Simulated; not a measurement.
Level of theory: DFT PBE, scalar-relativistic, plane waves, PAW. All cells share a 420 eV cutoff and Γ-centred k meshes spaced about 0.3 Å⁻¹ or finer (0.25 for metals, 2π included). No spin polarisation.

These are static total energies at zero pressure.

Two forms of Zn₃S₄ were relaxed alike.

A.

```cif
data_structure
_symmetry_space_group_name_H-M 'P-43m'
_symmetry_Int_Tables_number 215
_cell_length_a 5.3096
_cell_length_b 5.3096
_cell_length_c 5.3096
_cell_angle_alpha 90.000
_cell_angle_beta 90.000
_cell_angle_gamma 90.000
_cell_volume 149.69
loop_
_atom_site_label
_atom_site_type_symbol
_atom_site_symmetry_multiplicity
_atom_site_Wyckoff_symbol
_atom_site_fract_x
_atom_site_fract_y
_atom_site_fract_z
_atom_site_occupancy
Zn1 Zn 3 d 0.00000 0.00000 0.50000 1
S1 S 4 e 0.74397 0.74397 0.74397 1
```

B.

```cif
data_structure
_symmetry_space_group_name_H-M 'Cmm2'
_symmetry_Int_Tables_number 35
_cell_length_a 7.0871
_cell_length_b 7.8655
_cell_length_c 6.3410
_cell_angle_alpha 90.000
_cell_angle_beta 90.000
_cell_angle_gamma 90.000
_cell_volume 353.47
loop_
_atom_site_label
_atom_site_type_symbol
_atom_site_symmetry_multiplicity
_atom_site_Wyckoff_symbol
_atom_site_fract_x
_atom_site_fract_y
_atom_site_fract_z
_atom_site_occupancy
Zn1 Zn 4 c 0.25000 0.25000 0.48004 1
Zn2 Zn 2 b 0.50000 0.00000 0.18219 1
S1 S 4 d 0.15081 0.00000 0.68841 1
S2 S 4 e 0.50000 0.26600 0.24045 1
```

Question: Which form is favoured at zero pressure, and by what margin per atom?

Answer: B is lower, by 45 meV/atom. A has space group P-43m (No. 215), 21.4 Å³/atom and no gap on its mesh; B has space group Cmm2 (No. 35), 25.2 Å³/atom and a gap of 1.41 eV. Counting S atoms around Zn (those within 1.25 times the shortest such distance or 1.15 times the sum of covalent radii, 1.27 where that leaves under three; a slash parts the counts of unlike sites), A has Zn 4 and B has Zn 2/4. B holds S–S pairs (shortest 2.14 Å); in A the shortest S–S distance is 3.66 Å. In A, Zn has 4 S at 2.32 Å; around S lie 3 Zn at 2.32 Å. In B, around Zn on a site of symmetry 2 lie 4 S at 2.34–2.47 Å; Zn on a site of symmetry mm2 is surrounded by 2 S at 2.12 Å; S on its first site is surrounded by 1 S at 2.14 Å and 2 Zn at 2.47 Å; 1 more site not described. Both come from trial cells of a structure search, whose lowest cell (C2, 20.9 Å³/atom) lies 174 meV/atom below the lower of the two.

No dispersion correction is applied, so the spacing and binding between layers, chains or molecules are poorly described (Cmm2), and this can change margins and order among such cells. Kohn–Sham gaps at this level usually fall short of measured ones. Cells relaxed within their symmetry can be saddle points. Some candidate types were left out of the draw beforehand, so a known form may be missing.

Run times: 3 of the runs behind this (PBE cell relaxation; inputs of 7 atoms) took 46 s to 3.1 min of wall time each, on one thread of Arm Neoverse V1. Launch command: `dft run input.yaml --threads 1 --pin off --max-ram 2560MiB --backend cpu --events-out ev --progress --plain --runs-dir out`. The hosts were shared, so the times are rough. The program was a development build.
